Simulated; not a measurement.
# An added O started as a split pair with a Si atom in α-quartz SiO2, 73 atoms, charge 0

All numbers come from an electronic-structure code (PAW, plane waves, no spin–orbit coupling) at the single k point (¼, ¼, ¼) without its symmetry partners. The atoms were relaxed with PBEsol in a fixed cell; other functionals are single points on those atoms unless said otherwise. The valence top and gap of the host come from its small cell on a dense mesh, with the band extrema sought between the mesh points, lined up by the mean potential, PBEsol gap 5.72 eV, HSE06 gap 7.67 eV.

Cell: a = 9.902 Å, b = 9.902 Å, c = 10.886 Å, α = 90.00°, β = 90.00°, γ = 120.00°.

Nearest atoms after relaxation, from the placed atom (for vacancies from the middle of the vacant sites): O at 1.45 Å, Si at 1.65 Å, O at 2.45 Å, Si at 2.59 Å, O at 2.69 Å, O at 2.75 Å, O at 2.92 Å, O at 3.02 Å.

Chemical potentials μ are those of reference phases of the elements at zero temperature by the same functional (the usual solids, diamond for C, grey Sn, and the molecules H2, N2, O2, F2, Cl2, Br2 and S8).

```csv
functional,E(defect) − E(host) − Σ nμ + q·E_VBM (eV),monopole (eV),alignment (eV),formation energy at E_F = VBM (eV),moment (μB),"wall time, shared host"
PBEsol,2.17,0.00,0.00,2.17,0 (no spin),18 s on NVIDIA H100 (relaxation)
HSE06,2.54,0.00,0.00,2.54,0 (no spin),27 s on NVIDIA H100
```

HSE06 one-electron levels near the gap (the ten most localised at most), from the host's valence top:

| level (eV) | spin | filling | atoms sharing it | element of the atom with most weight |
| --- | --- | --- | --- | --- |
| -0.26 | both | 2.00 | 36.0 | spread |
| -0.24 | both | 2.00 | 33.0 | spread |
| -0.18 | both | 2.00 | 43.3 | spread |
| -0.14 | both | 2.00 | 30.4 | spread |
| -0.11 | both | 2.00 | 35.1 | spread |
| -0.08 | both | 2.00 | 36.0 | spread |
| -0.06 | both | 2.00 | 31.1 | spread |
| -0.01 | both | 2.00 | 28.1 | spread |
| 0.27 | both | 2.00 | 4.4 | O |
| 0.80 | both | 2.00 | 3.1 | O |

All elements are taken at their own reference at once; growth conditions shift these energies, within the limits that competing phases set.

One k point and a cell of this size can leave errors of several tenths of an eV in such numbers.
